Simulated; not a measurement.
All numbers below come from DFT PBE, scalar-relativistic, plane waves, PAW. Settings: cutoff 420 eV, Γ-centred meshes spaced at most about 0.3 Å⁻¹, and about 0.25 Å⁻¹ or finer for metals (2π included), Gaussian smearing. No spin polarisation.

All energies are static (0 K, no zero-point motion).

Question: Which of these relaxed structures of Zn2GeN3 is the lowest in energy?
A. Space group P-3m1 (No. 164), trigonal, a = 3.002 Å, c = 7.668 Å. Around Zn lie 3 N at 2.12 Å and 3 N at 2.30 Å; around Ge lie 6 N at 2.05 Å; N on a site of symmetry 3m is surrounded by 3 Ge at 2.05 Å and 3 Zn at 2.30 Å; N on a site of symmetry -3m is surrounded by 6 Zn at 2.12 Å.
B. Space group Amm2 (No. 38), orthorhombic, a = 2.873 Å, b = 8.991 Å, c = 5.258 Å. Around Zn lie 4 N at 1.97–2.12 Å; Ge is surrounded by 5 N at 1.92–1.99 Å; N on a site of symmetry mm2 is surrounded by 1 Ge at 1.92 Å and 4 Zn at 2.12 Å; N on a site of symmetry m has 2 Zn at 1.97–2.03 Å and 2 Ge at 1.99 Å.
C. Space group Cmmm (No. 65), orthorhombic, a = 4.338 Å, b = 9.567 Å, c = 3.072 Å. Zn has 5 N at 2.02–2.17 Å; around Ge lie 4 N at 2.02 Å and 2 N at 2.17 Å; N on a site of symmetry mmm has 4 Zn at 2.12 Å and 2 Ge at 2.17 Å; around N on a site of symmetry m2m lie 1 Zn at 2.02 Å, 2 Ge at 2.02 Å and 2 Zn at 2.17 Å.

Answer: B. The next of these, C, lies 109 meV/atom higher. Counting N atoms around Ge and Zn (those within 1.25 times the shortest such distance or 1.15 times the sum of covalent radii): B has Zn 4, Ge 5; C has Zn 5, Ge 6; A has Zn 6, Ge 6. Origin: A and C, invented; B, invented, then shaken at random and relaxed again. Shaken at random and relaxed again, C falls into B, 109 meV/atom lower, so it is a saddle point or a shallow minimum. Even the lowest of the cells shown lies +0.27 eV/atom against the elements.

In Amm2, Cmmm, P-3m1 an odd number of electrons in the primitive cell allows no gap without spin; a larger cell or a magnetic state could open one. Cells without such a test can be saddle points. Some structure types and database cells were kept out of the candidates from the start, so a known form may be missing.
